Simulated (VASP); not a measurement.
# K2Se in VASP: a PBE single point

K2Se (antifluorite), under +1.5 % strain along [111] alone is computed at one geometry. Runs: PBE. The results are then set beside those of the unnamed code for the same cell.

Program: VASP 6.6.1. PAW datasets, plane waves. No spin polarisation and no zero-point or thermal motion.

## 1. The cell

The cell comes from an earlier relaxation with r2SCAN in another program, then strained, with the atoms relaxed again.

The symmetry is R-3m (No. 166, trigonal); a = 5.431 Å, c = 13.503 Å in the conventional setting, 38.33 Å³ an atom. Se has 8 K at 3.34–3.36 Å; K has 4 Se at 3.34–3.36 Å.

As a file:

Space group R-3m:H (No. 166). a = 5.431 Å, b = 5.431 Å, c = 13.503 Å, α = 90.00°, β = 90.00°, γ = 120.00°
| atom | site | symmetry | x | y | z |
| --- | --- | --- | --- | --- | --- |
| Se | 3a | -3m | 0.0000 | 0.0000 | 0.0000 |
| K | 6c | 3m | 0.3333 | 0.6667 | 0.9158 |

## 2. PBE at this geometry

The input, INCAR:

```
ENCUT = 520.000000
SIGMA = 0.020000
EDIFF = 1.00e-07
GGA = PE
PREC = Accurate
IBRION = -1
ISIF = 2
ISMEAR = -1
NBANDS = 19
NELM = 120
NSW = 0
LASPH = .TRUE.
LCHARG = .FALSE.
LWAVE = .FALSE.
LREAL = .FALSE.
```

The input, KPOINTS:

```
KPOINTS created by Atomic Simulation Environment
0
Gamma
6 6 6
0 0 0
```

The input, KPOINTS_OPT:

```
special points
7
Reciprocal
0.0000000000 0.0000000000 0.0000000000 1
0.5000000000 0.0000000000 0.5000000000 1
0.6250000000 0.2500000000 0.6250000000 1
0.3750000000 0.3750000000 0.7500000000 1
0.5000000000 0.5000000000 0.5000000000 1
0.5000000000 0.2500000000 0.7500000000 1
0.0000000000 0.5000000000 0.5000000000 1
```

The input, POSCAR:

```
Se K
 1.0000000000000000
     0.0384049854000000    3.8789035205000002    3.8789035205000002
     3.8789035205000002    0.0384049854000000    3.8789035205000002
     3.8789035205000002    3.8789035205000002    0.0384049854000000
 Se  K
   1   2
Cartesian
  0.0000000000000000  0.0000000000000000 -0.0000000000000000
  1.9425437919373709  1.9425437919373709  1.9425437919373705
  5.8536682344626279  5.8536682344626279  5.8536682344626270
```

The run uses the recommended PBE PAW datasets (24 valence electrons a neutral cell).

On the command line:

```
> mpirun -np 1 vasp_std
```

What does the calculation give? Wanted: for each run, gap; pressure; the unnamed code: gap; the unnamed code: pressure.

As calculated:

```
level  gap (eV)  pressure (GPa)  unnamed: gap (eV)  unnamed: pressure (GPa)
  PBE      2.10            0.21              2.11                    0.17
```

The two programs agree on the gap within 0.01 eV. Each program uses its own PAW datasets and cutoff. VASP's cell holds 24 valence electrons and the unnamed code's 34.

Cost: the PBE single point behind this (3 atoms in its input) took 1.7 min of wall time on one MPI rank of Intel Xeon Platinum 8488C. The host was shared with other jobs, which can slow a run.
